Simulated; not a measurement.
# Relaxing palladium (simple cubic)

All numbers below come from DFT, r2SCAN, plane waves (500 eV) with PAW, scalar-relativistic. The PAW files were generated under PBE, with cores re-solved for the functional.

k-point mesh 12×12×12, Fermi-Dirac smearing 0.1 eV, no spin polarisation. Cell and atoms relax.

Starting structure:

```xyz
1
Lattice="2.5141 0.0000 0.0000 0.0000 2.5141 0.0000 0.0000 0.0000 2.5141" Properties=species:S:1:pos:R:3 pbc="T T T"
Pd    0.0000    0.0000    0.0000
```

Question: The pressure at the start is 15.1 GPa. By how much does the volume change?

Answer: From 15.89 to 17.35 Å³ per atom, 9.2 %. The final cell has a = 2.589 Å.

Question: How much energy does the relaxation gain?

Answer: 62.6 meV per atom.

Time and hardware: the r2SCAN relaxation behind this took 22 s of wall time on one thread of Intel Xeon Platinum 8259CL (Skylake/Cascade Lake). The host was shared, and the program was a development build.
